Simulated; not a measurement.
input.yaml

```yaml
crystal:
  lattice:
    - [2.4173587325, 0.0, 0.0]
    - [0.0, 2.4173587325, 0.0]
    - [0.0, 0.0, 2.4173587325]
  atoms:
    - { symbol: Zn, position: [0.0, 0.0, 0.0] }
hamiltonian:
  xc: lda
  pseudopotentials:
    kind: paw
    paw:
      Zn: "pseudopotentials/Zn.paw"
basis:
  ecutwfc: 420
  fft_grid_basis: typed
kpoints:
  mp_grid: { grid: [14, 14, 14], shift: [0, 0, 0] }
magnetization:
  spin_polarized: false
scf:
  occupations: { method: fermi_dirac, width: 0.1 }
  lower_state_search: "off"
output:
  stress: true
```

and its output:

```
Warning: the record states the generating functional pbe (its physics header spells it `PBE`), which answers neither for hamiltonian.xc's functional nor for the lda family's — results may be inconsistent (PPs are generated against a specific XC)
Engine: dft, x86_64-unknown-linux-gnu
Pseudopotentials: kind: paw
Pseudopotential: Zn, paw, valence charge 12, recommended cutoff 420 eV (normal) 
Functional definition: SPW92
  exchange = slater_x
  correlation = pw_c
Crystal: 1 atoms, lattice volume = 14.126 Å³
Basis set: ecut = 420 eV, 257 PW (Γ)
Bands: 10, of which v1, the nominal top of the filled ones, is band 6 counted from 1 (5 counted from 0)
Symmetry: 48 space group operations
Space group: Pm-3m (ITA 221), of the structure as read, at distance tolerance 2.4e-5 Å
k-points: 120 of 2744
Non-local potential: Zn, projectors of the file, l = 0: 2, l = 1: 2, l = 2: 3, l = 3: 1
PAW form: soft (Blöchl's): semilocal exchange-correlation on the pseudo side does not see the compensation charge
PAW frozen core: Zn, regenerated for the run's functional, and the local potential with it (the file was generated under x = pbe(κ = 0.804, μ = 0.2195149727645171), c = pbe(β = 0.06672455060314922))
PAW one-centre angular grid: Zn, 590 points (default); XC on 64 Gauss nodes
Initial density: superposition of atomic densities (neutral atoms: chi_scale 0, normalization atom), corrected by the library's trained network
Initial wavefunctions: pseudopotential atomic-orbital guess
Functional: x = slater, c = lda
SCF iter   1: F=—  HF=-3245.901967 eV  |F-HF|=—  |Δ(HF+E_count)|=         —  Δρ=4.59e-3  dr2=1.53e-3  ethr=1.77e-3  ⟨swp⟩=5.0  Hψ=7786  notcnv=0
SCF iter   2: F=—  HF=-3245.901845 eV  |F-HF|=—  |Δ(HF+E_count)|=   1.22e-4  Δρ=2.30e-3  dr2=7.80e-4  ethr=1.28e-5  ⟨swp⟩=2.6  Hψ=2798  notcnv=0
SCF iter   3: F=—  HF=-3245.901687 eV  |F-HF|=—  |Δ(HF+E_count)|=   1.59e-4  Δρ=1.87e-3  dr2=1.92e-4  ethr=6.50e-6  ⟨swp⟩=2.8  Hψ=1982  notcnv=0
SCF iter   4: F=—  HF=-3245.901627 eV  |F-HF|=—  |Δ(HF+E_count)|=   5.99e-5  Δρ=1.03e-4  dr2=8.01e-7  ethr=1.60e-6  ⟨swp⟩=2.0  Hψ=1771  notcnv=0
SCF iter   5: F=—  HF=-3245.901627 eV  |F-HF|=—  |Δ(HF+E_count)|=   2.59e-8  Δρ=8.92e-6  dr2=5.23e-9  ethr=6.68e-9  ⟨swp⟩=2.8  Hψ=1923  notcnv=0
SCF iter   6: F=-3245.901627 eV  HF=-3245.901627 eV  |F-HF|=1.85e-10  |Δ(HF+E_count)|=  4.45e-10  Δρ=3.04e-6  dr2=6.57e-10  ethr=4.36e-11  ⟨swp⟩=2.1  Hψ=4127  notcnv=0
SCF 1 converged in 6 iterations: F = -3245.901627 eV  dr2 = 6.57e-10
SCF converged after 6 iterations
Free energy (F): -3245.901627 eV
Harris-Foulkes:  -3245.901627 eV  (|F-HF|=1.85e-10)
Internal energy: -3245.889632 eV  (E = F + TS)
E sigma→0 (E₀):  -3245.895630 eV
Entropy (-TS):   -0.011995 eV (-11.995 meV/atom)
Fermi energy:    11.541649 eV
--- Per-component energies (eV) ---
  E_band       = 52.359455
  E_kinetic    = 133.323711
  E_local      = -1526.793489  (includes V_loc(G=0)·N_el)
  E_nonlocal   = 611.935776
  E_hartree    = 639.506889
  E_xc         = -137.405795
  E_vxc        = -55.746771  (∫ρ·V_xc dr)
  E_paw        = -1751.132650  (= ΣΔE_a)
  E_vpaw       = -389.371902  (= ΣTr[D̂ρ^β])
  E_aug_tail   = -0.000343  (compensation charges beyond the density's cutoff)
  E_ewald      = -1216.880872
  E_core_change = 1.557141  (= ΣΔE_core)
  E_smearing   = -0.011995  (= −TS)
  E_closure    = 0.000000  (closes the sum)
  Σ components = -3245.901627   (vs F -3245.901627, Δ=0.00e0)
--- Stress (GPa, compression-positive) ---
       12.692043      -0.000000       0.000000
        0.000000      12.692043       0.000000
       -0.000000       0.000000      12.692043
  P = ⅓ Tr σ = 12.6920 GPa (126.920 kbar)
```

Time and hardware: the run behind this took 0.75 s (wall time) on 2 threads of Intel Xeon Platinum 8375C (Ice Lake). The host was shared, and the program was a development build.
